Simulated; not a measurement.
# Exact exchange in EuSe: computed gaps, pressures and moments at one geometry

```
Eu Se
1.0
     0.00000    3.08900    3.08900
     3.08900    0.00000    3.08900
     3.08900    3.08900    0.00000
Eu Se
1 1
Direct
  0.50000 0.50000 0.50000
  0.00000 0.00000 0.00000
```

All runs: unnamed code, plane waves and PAW, scalar-relativistic (no spin–orbit coupling), 4×4×4 k-mesh, Gaussian smearing of 0.05 eV. Semilocal reference PBE +U (Eu: 6.0 eV), ferromagnetic start: gap 0.74 eV, pressure 1.2 GPa, largest spin moment 6.89 μB. The hybrids carry no U and start from the reference's converged state.

What gap and pressure does r2SCAN0, ferromagnetic start give at this geometry?

Gap 1.84 eV, pressure 0.9 GPa.

And the other functionals?


```
                                                                                                         functional                           gap  pressure (GPa)  largest spin moment in an atom's sphere (μB)  cutoff (eV)  core-seconds
HSE06-type hybrid with an exact-exchange fraction of 0.15 and a screening parameter of 0.5 Å⁻¹, ferromagnetic start  zero (metallic on this mesh)            -0.2                                          6.87          420            50
                                      PBE0-type hybrid with an exact-exchange fraction of 0.05, ferromagnetic start  zero (metallic on this mesh)            -0.8                                          6.83          420            47
                                                                                       r2SCANh, ferromagnetic start                       0.31 eV             0.2                                          6.91          500            82
                                                                                         wPBEh, ferromagnetic start                       0.82 eV             1.1                                          6.91          420            50
                                      HSE06-type hybrid with an exact-exchange fraction of 0.3, ferromagnetic start                       1.24 eV             1.0                                          6.92          420            50
                                                                                       r2SCAN0, ferromagnetic start                       1.84 eV             0.9                                          6.93          500            73
```

On shared hosts the hybrid runs at the reference's cutoff took roughly 17 to 18 times the core time of the semilocal one on the same mesh from its converged state, with some more bands.

Caveats: core times come from shared hosts and scatter; filled bands differ between k-points; gaps are read on a coarse mesh; not tested for a lower state; only parallel moments were run, and the real order may differ; state of the open shells carried from another run; stress loosely converged; where a hybrid has no gap though the reference or most hybrids have one, its exact exchange is too weak to part the bands.

The moments, 6.83 to 6.93 μB, fit divalent Eu with a half-filled 4f shell throughout, so the functionals differ mainly in where they place that shell, not in its filling. In EuSe the gap separates occupied majority-spin 4f states from a conduction band of largely Eu 5d character. Exact exchange acts most strongly on the compact 4f orbitals and pulls them down relative to the 5d band. EuSe is known as a semiconductor, so the two metallic solutions probably reflect 4f levels left too high, overlapping the 5d band.

The exchange fraction alone doesn't order the gaps: the hybrid with a fraction of 0.3 gives 1.24 eV, below r2SCAN0 at 1.84 eV, probably because screening and the semilocal part also matter. Pressure doesn't follow the gap in every row either, as wPBEh lies slightly above both wider-gap hybrids. Parallel 4f spins also lower the majority-spin 5d edge through f–d exchange, so these gaps aren't directly comparable with the optical gap of the paramagnetic phase.

Hardware for the timed runs behind this: 4 threads of Arm Neoverse V2. The machines were shared with other jobs. The program was a development build.
